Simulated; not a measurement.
Theory: DFT PBE, scalar-relativistic, plane waves, PAW. All cells share a 420 eV cutoff and Γ-centred k meshes spaced about 0.3 Å⁻¹ or finer (0.25 for metals, 2π included). No spin polarisation.

Temperature and zero-point effects are left out.

Compare these two cells of MgCd₂Se, each relaxed at this level.

A.

Space group P4/nmm:1 (No. 129). a = 3.928 Å, b = 3.928 Å, c = 12.098 Å, α = 90.00°, β = 90.00°, γ = 90.00°
| atom | site | symmetry | x | y | z |
| --- | --- | --- | --- | --- | --- |
| Mg | 2c | 4mm | 0.0000 | 0.5000 | 0.8766 |
| Cd | 2c | 4mm | 0.0000 | 0.5000 | 0.3397 |
| Cd | 2c | 4mm | 0.5000 | 0.0000 | 0.4149 |
| Se | 2c | 4mm | 0.0000 | 0.5000 | 0.1099 |

B.

Space group Pmm2 (No. 25). a = 3.643 Å, b = 3.794 Å, c = 7.277 Å, α = 90.00°, β = 90.00°, γ = 90.00°
| atom | site | symmetry | x | y | z |
| --- | --- | --- | --- | --- | --- |
| Mg | 1c | mm2 | 0.5000 | 0.0000 | 0.5445 |
| Cd | 1d | mm2 | 0.5000 | 0.5000 | 0.1039 |
| Cd | 1a | mm2 | 0.0000 | 0.0000 | 0.8961 |
| Se | 1b | mm2 | 0.0000 | 0.5000 | 0.4555 |

Task: Which would you expect to be lower, and how large is the difference?

Result: A is lower, by 147 meV/atom. A has space group P4/nmm (No. 129), 23.3 Å³/atom and no gap on its mesh; B has space group Pmm2 (No. 25), 25.1 Å³/atom and no gap. Counting Cd or Mg atoms around Se (for each partner element, those within 1.25 times its shortest distance or 1.15 times the sum of covalent radii, where it is the nearest in units of that sum or under 1.3; a plus sign parts groups by distance over the sum of covalent radii), A has Se 6 and B has Se 4+2+2. The denser one is the lower, and pressure would at first widen the difference. In A, Mg is surrounded by 5 Se at 2.78–2.82 Å; Cd on its first site is surrounded by 1 Se at 2.78 Å and 5 Cd at 2.92–2.97 Å; Se has 1 Cd at 2.78 Å and 5 Mg at 2.78–2.82 Å; 1 more site not described. In B, Mg has 4 Se at 2.71 Å, 2 Cd at 3.14 Å, 4 Mg at 3.64–3.79 Å and 2 Cd at 3.73 Å; around Cd on its first site lie 4 Cd at 3.03 Å, 2 Se at 3.14 Å, 4 Cd at 3.64–3.79 Å and 2 Mg at 3.73 Å; Se is surrounded by 4 Mg at 2.71 Å, 2 Cd at 3.14 Å, 4 Se at 3.64–3.79 Å and 2 Cd at 3.73 Å; 1 more site not described. Both come from trial cells of a structure search.

A has imaginary phonons (to 58i cm⁻¹ on its k mesh, which matters in a metal), so it may be a saddle point. Other cells relaxed within their symmetry can be saddle points.

Wall time of the runs, where recorded: PBE cell relaxation (2 runs, 4 to 8 atoms), 5.6 to 12 min each on one thread; PBE phonon run, 30 min on 3 threads. They ran on Intel Xeon at 2.7 GHz. Launch command of the longest: `dft run input.yaml --threads 3 --pin off --max-ram 7680MiB --backend cpu --events-out ev --progress --plain --runs-dir out`. Each time covers all that its run computed. The hosts were shared with other jobs. The program was a development build.
